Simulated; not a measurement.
NiMoIrPdW: a bulk modulus from differences

The cell was found from a structure generator's guess, not taken from experiment.

Computed with DFT PBE, scalar-relativistic, plane waves, PAW. Settings of the last relaxation (5-atom cell): 420 eV, 12×12×6 k points, Gaussian smearing of 0.10 eV, no spin polarisation.

```
Ni Mo Pd Ir W
1.0
     4.14671    0.00000    0.00000
    -2.07335    3.59115    0.00000
     0.00000    0.00000    5.41629
Ni Mo Pd Ir W
1 1 1 1 1
Direct
  0.00000 0.00000 0.02221
  0.66667 0.33333 0.45996
  0.33333 0.66667 0.74601
  0.33333 0.66667 0.25641
  0.66667 0.33333 0.99985
```

The cell was set to several volumes, with shape and atoms relaxed at each where symmetry leaves them free. Pressure is positive in compression, and energies count from the lowest row. No row has a gap on its mesh.

```
row  V (Å³/atom)  P (GPa)  ΔE (meV/atom)
  1       14.196    34.36          181.1
  2       14.679        ?              ?
  3       15.163    13.84           40.4
  4       15.647     6.45            9.6
  5       16.131     0.03            0.0
  6       16.615    -5.34            8.3
  7       17.099    -9.72           31.4
  8       17.744   -14.16           80.1
```

Task: Find B = −V·ΔP/ΔV from rows 4 and 6 and from rows 1 and 3, and from the two its slope B′ and its value B0 at zero pressure.

Result: Rows 4 and 6 give −(15.647 + 16.615)/2 × (-5.34 − (6.45))/(16.615 − 15.647) = 196.5 GPa at a mean pressure of 0.56 GPa. Rows 1 and 3 give −(14.196 + 15.163)/2 × (13.84 − (34.36))/(15.163 − 14.196) = 311.5 GPa at a mean pressure of 24.10 GPa. So B′ = (311.5 − 196.5)/(24.10 − (0.56)) = 4.89 and B0 = 196.5 − 4.89 × (0.56) = 193.8 GPa. A third-order Birch–Murnaghan fit to all the energies gives B0 = 192.7 GPa and B′ = 5.0.

Task: Estimate the pressure and energy of row 2.

Result: From row 5, V0 = 16.131 × (1 + (0.03)/193.8) = 16.133 Å³/atom. Murnaghan's form P = (B0/B′)·[(V0/V)^B′ − 1] gives (193.8/4.89) × [(16.133/14.679)^4.89 − 1] = 23.26 GPa; the computed pressure is 22.92 GPa, so the estimate is off by +0.34 GPa. The work of compression from row 3, with the mean of the two pressures, gives ΔE = 40.4 + (23.26 + 13.84)/2 × (15.163 − 14.679)/160.2 × 1000 = 96.4 meV/atom (1 eV/Å³ = 160.2 GPa); the computed value is 95.3 meV/atom.

These runs have no spin–orbit coupling, which can matter for Ir and W. Trial moments died out on the coarse mesh, so the last step has no spin; another magnetic start might hold. All volumes keep the k mesh of the relaxed cell. A later test with randomly moved atoms came back to the same energy, though modes that don't fit the test's cell weren't probed.

Timing: 9 of the runs behind this (inputs of 5 atoms; 1 unconverged or failed) lasted 75 s to 2.7 min of wall time each (median 83 s), on 1 to 2 threads of Intel Xeon Platinum 8488C (Sapphire Rapids). For example: PBE fixed-volume relaxation (7 runs), 75 to 90 s each on 2 threads; PBE cell relaxation, 2.4 min on one thread. Launch command of the longest: `dft run input.yaml --threads 1 --pin off --max-ram 2560MiB --backend cpu --events-out ev --progress --plain --runs-dir out`. The times give a sense of scale, and aren't a controlled comparison. The hosts were shared, so the times are rough. The program was a development build.
